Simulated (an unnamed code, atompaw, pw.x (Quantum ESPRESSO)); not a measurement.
From atom to crystal: PAW (atompaw) potential for hydrogen (H)

| Property | Result |
| --- | --- |
| Element | hydrogen (H) |
| Generator | atompaw 4.2.0.5 |
| Type | PAW |
| Functional | PBEsol |
| Relativity | scalar-relativistic |
| Frozen core | none |
| Valence charge | 1 |
| Reference configuration | 1s1 |
| Partial waves | 1s (bound): rc 1.55 bohr; 1s channel at 2.75 Ry: rc 1.55 bohr; 2p channel at 0.25 Ry: rc 1.55 bohr |
| Local potential | troulliermartins scheme with l = 2 at 0.5 Ry, radius 1.45 bohr |
| Core correction | none |
| Augmentation charge | sinc compensation charge, radius 1.40 bohr; PAW radius 1.55 bohr; waves and projectors: custom rrkj gramschmidtortho |

Crystal test: bcc H in pw.x 7.5, no spin, 18³ k-points, Fermi–Dirac smearing 0.01 Ry, cutoffs 40/400 Ry. The reference is all-electron LAPW (unnamed code) with the same functional, mesh and smearing; V0 and B0 come from Birch–Murnaghan fits to the pressures at five volumes. Errors are pseudo minus all-electron; Δ is the rms difference of the E(V) curves that follow from these fits, minima aligned, over ±6 % about the mean V0. Mesh and smearing are coarse, so the numbers serve the comparison and aren't converged zero-temperature values; the lattice is a test structure that the element need not adopt.

All-electron: a0 = 1.799 Å (V0 = 2.91 Å³/atom), B0 = 114.0 GPa.

Problem. How far does the potential miss the all-electron equation of state?

Solution. mean pressure error (GPa): -0.68; a0 (Å): 1.795; a0 error (%): -0.21; B0 error (%): +0.2; Δ (meV/atom): 0.5. The largest radius (1.55 bohr) exceeds half the bond length (1.48 bohr), so the spheres overlap, which is one possible source of error among others.

```csv
V (Å³/atom),P all-electron (GPa),P pseudo (GPa)
2.828,3.50,2.72
2.903,0.38,-0.34
2.977,-2.42,-3.09
3.051,-4.93,-5.56
3.126,-7.19,-7.77
```

Problem. At the middle volume, how do free energy and pressure move when the wave cutoff is lowered (ecutrho held at 400 Ry)?

Solution.

| cutoff (Ry) | shift of F (meV/atom) | shift of P (GPa) |
| --- | --- | --- |
| 18 | +6.5 | -0.28 |
| 24 | +2.7 | -0.08 |
| 32 | +0.8 | -0.09 |

The run at the middle volume (195 k-points, 5 iterations) took about 2 s on one core of a shared host (AMD EPYC 9B14, 90 threads, 708 GiB, load 15).
